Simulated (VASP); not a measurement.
**PdS2: single point with r2SCAN**

The system is PdS2.

```
Pd S
1.0
     3.51405    0.00000    0.00000
    -1.75703    3.04326    0.00000
     0.00000    0.00000    5.66889
Pd S
1 2
Direct
  0.00000 0.00000 0.00000
  0.33333 0.66667 0.25200
  0.66667 0.33333 0.74800
```

The cell comes from a database or a generator and needn't be the stable form of this composition.

```
Program             : VASP 6.6.1
Task                : single point
Functional          : r2SCAN
Potentials or basis : VASP PAW PBE potentials, release 64 (Pd, S)
Cutoff              : 520 eV
k mesh              : 6 × 6 × 4
Occupations         : gaussian, width 0.05 eV
Spin                : collinear spin, ferromagnetic start
Starting moments    : [0.5, 0.0, 0.0] μB
Fixed moment        : 1 μB
```

| Item | Value |
| --- | --- |
| Pressure | -7.3 GPa |
| Largest force | 0.996 eV/Å |
| Net moment | 1.00 μB per cell |
| Site moments | Pd +0.25; S +0.25 μB |
| Valence electrons inside the program's atomic spheres | Pd 9.36; S 3.58 |

Forces on the atoms (eV/Å):
```
Pd   0.000  0.000  0.000
S    0.000  0.000 -0.996
S    0.000  0.000  0.996
```

Stress tensor (GPa, compression positive):
```
-6.11  0.00  0.00
 0.00 -6.11  0.00
 0.00  0.00 -9.64
```

Run time: 2.2 min on 1 thread of Intel(R) Xeon(R) Platinum 8488C (Sapphire Rapids), with other jobs on the host, peak memory 0.24 GiB.

Caveat: the PAW data sets were made with another functional, which shifts forces and pressure a little; the total moment is fixed, so each spin has its own Fermi level.
